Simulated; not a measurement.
The calculation used DFT PBE, scalar-relativistic, plane waves, PAW. All cells share a 420 eV cutoff and Γ-centred k meshes spaced at most about 0.3 Å⁻¹ (2π included). No spin polarisation.

Each guess is relaxed in cell and atoms at zero pressure, on a coarse mesh first where it starts far from rest and then on a converged one. The steps can't lower the symmetry of the start, but it can rise. Energies are static (0 K, no zero-point motion).

Two unrelaxed guesses for ZnIn2Cl4:

A.

```cif
data_structure
_symmetry_space_group_name_H-M 'I4/mmm'
_symmetry_Int_Tables_number 139
_cell_length_a 6.6956
_cell_length_b 6.6956
_cell_length_c 8.6394
_cell_angle_alpha 90.000
_cell_angle_beta 90.000
_cell_angle_gamma 90.000
_cell_volume 387.31
loop_
_atom_site_label
_atom_site_type_symbol
_atom_site_symmetry_multiplicity
_atom_site_Wyckoff_symbol
_atom_site_fract_x
_atom_site_fract_y
_atom_site_fract_z
_atom_site_occupancy
Zn1 Zn 2 a 0.00000 0.00000 0.00000 1
In1 In 4 d 0.00000 0.50000 0.25000 1
Cl1 Cl 8 h 0.21400 0.21400 0.00000 1
```

B.

```cif
data_structure
_symmetry_space_group_name_H-M 'I4/mmm'
_symmetry_Int_Tables_number 139
_cell_length_a 4.7520
_cell_length_b 4.7520
_cell_length_c 14.3440
_cell_angle_alpha 90.000
_cell_angle_beta 90.000
_cell_angle_gamma 90.000
_cell_volume 323.91
loop_
_atom_site_label
_atom_site_type_symbol
_atom_site_symmetry_multiplicity
_atom_site_Wyckoff_symbol
_atom_site_fract_x
_atom_site_fract_y
_atom_site_fract_z
_atom_site_occupancy
Zn1 Zn 2 a 0.00000 0.00000 0.00000 1
In1 In 4 e 0.00000 0.00000 0.34314 1
Cl1 Cl 4 e 0.50000 0.50000 0.33268 1
Cl2 Cl 4 c 0.50000 0.00000 0.00000 1
```

Problem. Do they relax into the same structure? If not, which is lower?

Solution. No. B ends lower, by 24 meV/atom. A: I4/mmm at 27.7 Å³/atom → I4/mmm at 32.5 Å³/atom; B: I4/mmm at 23.1 Å³/atom → I4/mmm (K2NiF4 type) at 28.5 Å³/atom. Counting Cl atoms around In and Zn (those within 1.25 times the shortest such distance or 1.15 times the sum of covalent radii; the shortest distance is added where it is long for a bond), the end of A has Zn 4, In 8 from 3.3 Å and the end of B has Zn 6, In 9 from 3.2 Å. End of A. Conventional cell: a = 7.447 Å, c = 8.196 Å. Zn has 4 Cl at 2.36 Å and 8 In at 4.25 Å; In is surrounded by 8 Cl at 3.35 Å, 2 In at 4.10 Å and 4 Zn at 4.25 Å; Cl has 1 Zn at 2.36 Å, 2 Cl at 3.34 Å and 4 In at 3.35 Å. End of B. Conventional cell: a = 5.069 Å, c = 15.539 Å. Zn has 2 Cl at 2.39 Å and 4 Cl at 2.53 Å; around In lie 5 Cl at 3.24–3.32 Å and 4 Cl at 3.59 Å; Cl on a site of symmetry 4mm has 1 Zn at 2.39 Å, 1 In at 3.24 Å, 4 Cl at 3.48 Å and 4 In at 3.59 Å; 1 more site not described.

Ends held by symmetry can be saddle points.
